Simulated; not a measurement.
BiSb: pressure against volume per atom

Results calculated with an electronic-structure code, not measured. Periodic Kohn-Sham DFT of a crystal at fixed atoms; pressure and stress are positive in compression; the energy is the free energy less that of spherical unpolarised free atoms; site moments are those in the method's own spheres, positive along +z.

Cell of the first row (space group F-43m, No. 216):
```
BiSb
1.0
      0.0000     3.5086     3.5086
      3.5086     0.0000     3.5086
      3.5086     3.5086     0.0000
Sb Bi
1 1
Direct
  0.00000 0.00000 0.00000
  0.25000 0.25000 0.25000
```

Settings of every row: method frozen-core PAW; functional PBE; relativity scalar; k mesh 10x10x10; filling fermi-dirac; smearing width 0.08 eV; wave cutoff 420 eV; paw set soft_2.

Atom start moment: 0 on all atoms.

Limits: no spin-orbit coupling on heavy atoms; the cell comes from a prototype or a list of computed structures and needn't be the stable phase.

```csv
row,volume per atom (Å³),pressure (GPa)
1,43.193,1.8
2,44.33,0.867
3,45.467,0.049
4,46.603,?
5,47.74,-1.3
```

Question: what pressure should row 4 give?

Worked fit of pressure. Take u = (V_r/V)^(2/3) − 1 with V_r = 44.898 Å³ an atom, which is twice the finite (Eulerian) strain; such expansions in the strain, on which the Birch-Murnaghan equation of state is built, carry the rest volume and the bulk modulus. The shown rows have u = 0.02615, 0.00852, -0.00836, -0.04009. Least squares give pressure = 0.4453 + 48.531 × u + 124.7 × u² GPa; a straight line predicts inner rows, each left out in turn, worse (root mean square 0.086 against 0.0018 GPa). The rows lie off it by 0.000, -0.001, 0.001, 0.000. The pressure vanishes at u = -0.0094, or V = 45.54 Å³ an atom, and there the bulk modulus at fixed shape and fractions is B = −V dP/dV = (2/3)(1 + u) dP/du = 30.5 GPa. The withheld row has u = -0.02454, so the fit gives 0.4453 + 48.531 × (-0.02454) + 124.7 × (-0.02454)² = -0.671 GPa.

The calculation gave -0.67 GPa. The fit lies 0.001 GPa (0.032 % of the column's range) below it, one unit of the last digit.

Cost: 5 timed runs behind this (inputs of 2 atoms) took 11 to 33 s of wall time each (median 11 s), on one thread (processor not recorded). The program was a development build.
